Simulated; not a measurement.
**What strain does to BeBr₂ (CdI2 type)**

BeBr₂ in the CdI2-type structure, relaxed with r2SCAN+rVV10. It is trigonal, P-3m1 (No. 164); conventional cell a = 3.485 Å, c = 6.100 Å, 21.39 Å³ an atom. Be is surrounded by 6 Br at 2.43 Å; Br is surrounded by 3 Be at 2.43 Å.

The axes x, y and z are those of this cell:
```
CELL_PARAMETERS angstrom
3.48533 0.00000 0.00000
-1.74266 3.01838 0.00000
0.00000 0.00000 6.09969
ATOMIC_POSITIONS crystal
Be 0.00000 0.00000 0.00000
Br 0.33333 0.66667 0.22399
Br 0.66667 0.33333 0.77601
```

Unstrained: With PBE the valence top lies at Γ–M (0.30 of the way from Γ) and the conduction bottom at k = (1/2, 0, 0.300), 4.245 eV higher; the smallest vertical gap, at k = (1/2, 0, 0.200), is 4.743 eV. With r2SCAN the valence top lies at Γ–M (0.30 of the way from Γ) and the conduction bottom at k = (1/2, 0, 0.300), 4.827 eV higher; the smallest vertical gap, at k = (1/2, 0, 0.200), is 5.332 eV. HSE06 gives an indirect gap of 5.338 eV, from Γ–M (0.30 of the way from Γ) to k = (1/2, 0, 0.300); the least direct gap is 5.868 eV at k = (1/2, 0, 0.200). Meshes: PBE 12×12×4, r2SCAN 12×12×4, HSE06 6×6×4. Strains are changes of length per length. After each strain the atoms were relaxed again with r2SCAN+rVV10 within the symmetry that the strain leaves, so tilts or polar shifts that break it weren't tested; points keep the names that they have in the unstrained zone. All values are calculated for a non-magnetic cell, which may be hypothetical.

Changes of the least gap in eV (an overlap counts as a negative gap):
```csv
strain,volume change (%),space group,PBE,r2SCAN,HSE06
isotropic +5.83 % on every length,+18.5,P-3m1,-0.082,–,–
uniaxial -2.74 % along x,-2.7,C2/m,-0.146,-0.152,-0.156
"biaxial -2.65 % in x and y, z held",-5.2,P-3m1,-0.108,-0.111,-0.111
```

Isotropic +5.83 % on every length. PBE: the gap goes from 4.245 to 4.163 eV (-0.082 eV); the edges go from Γ–M (0.30) → (1/2, 0, 0.300) to (-0.109, 0.052, 0) → Γ. Stress change with PBE, compression positive: xx -5.79, yy -5.79, zz -1.41 GPa.

Uniaxial -2.74 % along x, other directions held. HSE06: the gap goes from 5.338 to 5.182 eV (-0.156 eV); the edges go from Γ–M (0.30) → (1/2, 0, 0.300) to (0, 0.133, -0.102) → (0.497, -0.003, 0.286). Stress change with PBE, compression positive: xx +2.93, yy +1.36, zz +0.25 GPa.

Biaxial -2.65 % in x and y, z held. HSE06: the gap goes from 5.338 to 5.227 eV (-0.111 eV); the edges go from Γ–M (0.30) → (1/2, 0, 0.300) to (0, 0.112, -0.102) → (0, -0.492, 0.320). Stress change with PBE, compression positive: xx +4.18, yy +4.18, zz +0.48 GPa.

Spin-orbit coupling is left out.

Where an edge lies off the special points, it is a point of the mesh or the k point where a search put PBE's edge or least direct gap, reused for the other functionals, whose own edges may lie a little apart.

Coordinates of k points refer to the reciprocal vectors of the primitive cell of the runs.

The meshes of the hybrids are coarse, so their gaps aren't converged to the digits shown.

Wall-clock times with 3 atoms in the input: PBE single point (4 runs), 2.1 to 6.5 s each; r2SCAN single point (3 runs), 5 to 11 s each; HSE06 single point (3 runs), 56 s to 3.6 min each. They ran on 2 to 4 threads of Arm Neoverse N1 (where recorded). Launch command of the longest: `dft run input.yaml --threads 2 --pin off --max-ram 2211MiB --backend cpu --events-out ev --progress --plain --runs-dir out`. Each time covers all that its run computed. Some hosts were shared, and the program was a development build.
